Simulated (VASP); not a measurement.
# Fe: density of states at the Fermi level

Fe, Im-3m (no. 229), 1 atom in the cell. PBEsol, density of states on a second, denser mesh; PAW potentials Fe (PBE set).

## Input

INCAR:
```
PREC = Accurate ; ENCUT = 750
EDIFF = 1E-6 ; ISMEAR = -5
SIGMA = 0.05 ; LASPH = True
LREAL = False ; ALGO = Normal
NELM = 120 ; LWAVE = False
LCHARG = False ; NBANDS = 16
KPAR = 2 ; GGA = PS
ISPIN = 2 ; MAGMOM = 3
LMAXMIX = 4 ; NEDOS = 9001
KSPACING_OPT = 0.06 ; KPOINTS_OPT_MODE = 1
```

KPOINTS:
```
Automatic mesh
0
Gamma
  14 14 14
  0 0 0
```

POSCAR:
```
Fe
1.0
   -1.4430000000      1.4430000000      1.4430000000
    1.4430000000     -1.4430000000      1.4430000000
    1.4430000000      1.4430000000     -1.4430000000
Fe
1
Direct
    0.0000000000      0.0000000000      0.0000000000
```

Commands:
```
cat potpaw_PBE.64/Fe/POTCAR > POTCAR
mpirun -np 2 vasp_std > vasp.out
```

## Result

- States at the Fermi level (1/eV/atom): 1.117
- Electronic specific heat, bare bands (mJ/mol-atom K²): 2.63
- Fermi level on the dense mesh (eV): 5.064
- k points of the second mesh: 3472

VASP 6.6.1 took 446 s on 2 cores (AMD EPYC 9R14 (Zen 4)), a shared host.
